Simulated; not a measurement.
Two states of MnBi₂BrO₄

```
CELL_PARAMETERS angstrom
3.75742 0.01432 0.01375
0.01432 3.73404 -0.00034
0.03263 -0.00082 8.90294
ATOMIC_POSITIONS crystal
Br 0.97346 0.01159 0.48793
Bi 0.50248 0.51922 0.72531
Bi 0.49163 0.48800 0.27829
O 0.50712 0.00326 0.83931
O 0.99757 0.50116 0.84914
O 0.50284 0.98768 0.14917
O 0.00928 0.52697 0.14471
Mn 0.98367 0.02042 0.99577
```

Single point with r2SCAN, with U_eff = 1.45 eV on Mn d (all-electron-ortho-atomic projectors). Cutoff 500 eV, PAW datasets, 5×5×2 (shifted by 0.5, 0, 0 steps) k mesh, fermi-dirac filling (width 0.142 eV).

State A: no moments (no spin polarisation). State B: Mn8 up (collinear spin).

Compare the two self-consistent states.

State B is lower by 359.3 meV an atom at zero smearing; in free energy at this smearing B lies -369.7 meV an atom from A.

| state | free energy (meV/atom) | largest moment in a small sphere (μB) | net moment (μB/cell) | gap on mesh (eV) | pressure (GPa) | largest force (eV/Å) |
| --- | --- | --- | --- | --- | --- | --- |
| A | 369.7 | 0.00 | 0.00 | 1.27 | -2.3 | 2.74 |
| B | 0.0 | 4.09 | 4.06 | metal | 3.9 | 1.62 |

Origin: a cell with some sites substituted, so it need not be a known compound. Caveats: another magnetic order, which this cell may not hold, can open a gap; the k mesh is coarse if the cell is a metal; atoms or cell far from equilibrium; an odd or shifted mesh can miss the band edges, so this level's true gap may be smaller; no spin-orbit coupling, which can shift this gap by tenths of an eV.

Cost: of two timed runs behind this (inputs of 8 atoms), the shorter needed 59 s of wall time and the longer 2.1 min, on one thread (processor not recorded). The program was a development build.
